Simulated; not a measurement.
## What a change of settings does: SrHg

First run: DFT, PBE, PAW with the program's default frozen-core files, scalar-relativistic.

Command: `dft run input.yaml --threads 1 --pin off --max-ram 2048MiB --backend cpu --events-out ev --progress --plain --runs-dir out` It took 5 s on 1 thread of Arm Neoverse V1, with other jobs on the host, peak memory 0.34 GiB.

```yaml
crystal:
  lattice:
    - [4.0155419978, 0.0, 0.0]
    - [0.0, 4.0155419978, 0.0]
    - [0.0, 0.0, 4.0155419978]
  atoms:
    - { symbol: Sr, position: [0.5, 0.5, 0.5] }
    - { symbol: Hg, position: [0.0, 0.0, 0.0] }
kpoints:
  mp_grid: { grid: [11, 11, 11] }
scf:
  occupations: { method: fermi_dirac, width: 0.05 }
hamiltonian:
  xc: pbe
  pseudopotentials: { kind: paw }
output:
  forces: true
  stress: true
  eigenvalues: true
  populations: true
```

The cell comes from a relaxation on PAW files under the same functional, begun from a database entry that needn't be the ground state.

It converges in 6 SCF iterations at a pressure of 0.03 GPa, cutoff 420 eV.

The input is then changed:

```diff
 scf:
-  occupations: { method: fermi_dirac, width: 0.05 }
+  occupations: { method: methfessel_paxton, width: 0.001 }
+  eigensolver: { kind: davidson }
 hamiltonian:
   pseudopotentials: { kind: paw }
+  dispersion: d3bj
 output:
   populations: true
+basis:
+  precision: f64
```

What does the second run give?

It converges in 5 SCF iterations at a pressure of -1.58 GPa, cutoff 420 eV. More than one line changes, and not each need have an effect. Results part of its log:
```
SCF 1 converged in 5 iterations: F = -17359.399850 eV  dr2 = 8.53e-9
  Residual-converged pass: ⟨swp⟩=3.9  Hψ=2640  notcnv=0  max |occ|·‖R‖ = 6.6e-6 eV (tolerance 6.7e-6 eV)  dr2=9.09e-9  dr2_onsite=3.24e-9  max |Δocc| = 1.5e-9
  greatest PAW one-centre occupation: 1.000 electrons in one spin orbital (limit 2), on the Hg atom at site 1 (counted from 0), in its partial waves of l = 0
SCF converged after 5 iterations
Stability not checked: this state was not tested for a lower state beside it, because cold or Methfessel-Paxton smearing, or corrected tetrahedra, fill the levels in a way that the test cannot read (fill_not_monotonic; see scf.lower_state_search)
Free energy (F): -17359.399850 eV
Harris-Foulkes:  -17359.399850 eV  (|F-HF|=2.55e-9)
Internal energy: -17359.399843 eV  (E = F + TS)
E sigma→0 (E₀):  -17359.399848 eV
Entropy (-TS):   -0.000007 eV (-0.003 meV/atom)
Fermi energy:    9.867228 eV
--- Per-component energies (eV) ---
  E_band       = -573.478963
  E_kinetic    = 848.105556
  E_local      = -3868.986887  (includes V_loc(G=0)·N_el)
  E_nonlocal   = 272.876304
  E_hartree    = 1540.475849
  E_xc         = -393.934144
  E_vxc        = -424.556121  (∫ρ·V_xc dr)
  E_paw        = -12638.522967  (= ΣΔE_a)
  E_vpaw       = -481.870199  (= ΣTr[D̂ρ^β])
  E_aug_tail   = 0.000930  (compensation charges beyond the density's cutoff)
  E_ewald      = -3118.766581
  E_disp       = -0.647902  (pairwise vdW)
  E_smearing   = -0.000007  (= −TS)
  E_closure    = 0.000000  (closes the sum)
  Σ components = -17359.399850   (vs F -17359.399850, Δ=0.00e0)
--- Forces (eV/Å), atoms counted from 1 ---
  atom   1  Sr     0.00000000    -0.00000000    -0.00000000
  atom   2  Hg     0.00000000     0.00000000    -0.00000000
  max |Σ_I F_I| component: 1.58e-30 eV/Å
--- Stress (GPa, compression-positive) ---
       -1.579374      -0.000000       0.000000
       -0.000000      -1.579374       0.000000
        0.000000       0.000000      -1.579374
  P = ⅓ Tr σ = -1.5794 GPa (-15.794 kbar)
--- Band table (eV; the first three rows and the last of 56) ---
  k-point 0: bands = ["-105.2235", "-53.6419", "-53.6419", "-53.6419", "-25.9241", "-7.8600", "-7.8600", "-7.8600", "2.7203", "2.7203", "3.0155", "3.0155", "3.0155", "3.3371", "11.5601", "11.5601", "13.9462", "13.9462", "13.9462"]
  k-point 1: bands = ["-105.2235", "-53.6420", "-53.6419", "-53.6419", "-25.9232", "-7.8784", "-7.8588", "-7.8588", "2.7250", "2.7433", "3.0104", "3.0104", "3.0174", "3.4307", "11.3831", "11.5675", "13.5398", "13.6472", "13.6472"]
  k-point 2: bands = ["-105.2235", "-53.6421", "-53.6419", "-53.6419", "-25.9208", "-7.9273", "-7.8554", "-7.8554", "2.7374", "2.8012", "2.9970", "2.9970", "3.0225", "3.7096", "10.6488", "11.5879", "13.1437", "13.1437", "13.4324"]
  k-point 55: bands = ["-105.2235", "-53.6424", "-53.6424", "-53.6424", "-25.8915", "-8.0183", "-8.0183", "-8.0183", "2.8464", "2.8558", "2.8558", "3.2245", "3.2245", "7.1870", "9.2529", "9.2529", "9.5584", "14.6538", "14.7608"]
--- Löwdin populations: 2 sites ---
  site symbol       q [e]
     0     Sr      9.2659
     1     Hg     19.7330
  spilling = 0.033370 (of n_electrons = 30.000000)
```
